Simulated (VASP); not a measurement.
Here is a VASP 6.6.1 calculation.

INCAR

```
ALGO     = Fast           # electronic algorithm
EDIFF    = 1E-6           # SCF threshold, eV
EDIFFG   = -0.01          # ionic threshold
ENCUT    = 600            # plane-wave cutoff, eV
IBRION   = 2              # ionic algorithm
ISIF     = 3              # what is computed and relaxed
ISMEAR   = 0              # smearing method
LASPH    = T              # aspherical terms in the spheres
LATTICE_CONSTRAINTS= .FALSE. .FALSE. .TRUE.
LCHARG   = F              # write CHGCAR
LREAL    = F              # projectors in reciprocal space
LWAVE    = F              # write WAVECAR
NELM     = 60             # most SCF steps
NSW      = 60             # ionic steps
PREC     = Accurate       # precision mode
SIGMA    = 0.02           # smearing width, eV
```

File KPOINTS:

```
k-points
0
Gamma
  6 5 6
```

The input POSCAR:

```
AlP
1.0
    3.8596256218      0.0000000000      0.0000000000
    0.0000000000      5.4583349000      0.0000000000
    0.0000000000      0.0000000000      3.8824251005
Al P
2 2
Direct
    0.0000000000      0.0000000000      0.0000000000
    0.5000000000      0.5000000000      0.5000000000
    0.0000000000      0.2500000000      0.5000000000
    0.5000000000      0.7500000000      0.0000000000
```

Potentials or basis: VASP PAW LDA potentials, release 64 (Al, P).

Command:

```console
$ cat potpaw_LDA.64/Al/POTCAR potpaw_LDA.64/P/POTCAR > POTCAR
$ mpirun -np 1 vasp_std > vasp.out
```

Problem. Estimate the space group after relaxing (to 0.05 Å).

Solution. F-43m (No. 216).

Problem. What does it give for the band gap on the k mesh?

Solution. 1.39 eV.

Problem. Predict the relaxed cell.

Solution. a = 3.860 Å, b = 5.458 Å, c = 3.834 Å, α = 90.00°, β = 90.00°, γ = 90.00°.

Problem. Estimate the relaxed volume.

Solution. 20.19 Å³/atom.

Step by step:
| step | energy change (eV) | largest force (eV/Å) | pressure (GPa) | volume (Å³) |
| --- | --- | --- | --- | --- |
| 1 | 0.0000 | 0.0463 | -1.61 | 81.79 |
| 2 | -0.0055 | 0.1072 | -0.46 | 80.71 |
| 3 | -0.0059 | 0.0740 | -0.71 | 80.94 |
| 4 | -0.0066 | 0.0200 | -0.59 | 80.82 |
| 5 | -0.0067 | 0.0010 | -0.53 | 80.77 |

Caveat: an odd mesh through Γ misses points on the zone boundary, where band edges often lie.

Timing: the LDA cell relaxation behind this (4 atoms in its input) took 86 s of wall time on one MPI rank of Intel Xeon 6975P-C (Granite Rapids). The host was shared with other jobs, which can slow a run.
